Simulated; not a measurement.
## Which arrangement of a defect in corundum Al2O3 is lowest?

Calculated with an electronic-structure code (density functional theory, PAW, plane waves); no spin–orbit coupling unless a column names it. Supercell Al48O73, charge +1, a = 9.548 Å, b = 9.548 Å, c = 13.014 Å, α = 90.00°, β = 90.00°, γ = 120.00°, the single k point (¼, ¼, ¼) without its symmetry partners. All starts hold the same atoms, so total energies compare directly. Each was relaxed with PBEsol in a fixed cell.

Starts (places in fractions of the cell):
- start 1: O started at a second open point at (0.502, 0.478, 0.507)
- start 2: O started in the widest void at (0.496, 0.490, 0.500)
- start 3: an added O started as a split pair with an Al atom at (0.500, 0.500, 0.352)
- start 4: an added O started as a split pair with an O atom at (0.680, 0.514, 0.583)

Question: Which start is likely to end lowest, and by about how much?

Answer: PBEsol: start 1, start 3, start 4 (one structure), by 1.26 eV over the next.

```
  start  PBEsol energy above the lowest (eV)  moment (μB; PBEsol)       nearest atoms at the end (Å)
start 1                                 0.00                  1.0    O 1.37, Al 1.76, O 2.21, O 2.29
start 2                                 1.26                 3.0‡   Al 2.01, Al 2.01, O 2.09, O 2.09
start 3                                 0.02                  1.0    O 1.36, Al 1.76, O 2.20, O 2.30
start 4                                 0.00                  1.0  O 1.37, Al 1.90, Al 2.03, Al 2.04
```

By PBEsol the Boltzmann weight of the second against the lowest is about 5e-07 at 1000 K, before site counts and vibrations. In start 3 an atom moved over 1.2 Å, so the end is another structure than the start's name says. The ends differ in spin, and semilocal functionals are unreliable for the order of spin states.

Nearest atoms count from the first placed atom, else from the first vacant site. Each end is a point of small forces, not tested as a minimum, and a lower structure may exist that no start reached.

‡ the moment ended far from its start, and no run at another spin was made to compare.

Cost: 5 timed runs behind this (inputs of 121 atoms) took 12 to 40 s of wall time each (median 20 s), on one NVIDIA GB200 or GB300 GPU, with 8 threads of Arm Neoverse V2. Launch command of the longest: `dft run in.yaml --threads 8 --pin off --max-ram 118750MiB --runs-dir r --events-out ev --progress --plain --backend cuda --devices 0,`. The hosts were shared with other jobs. The program was a development build.
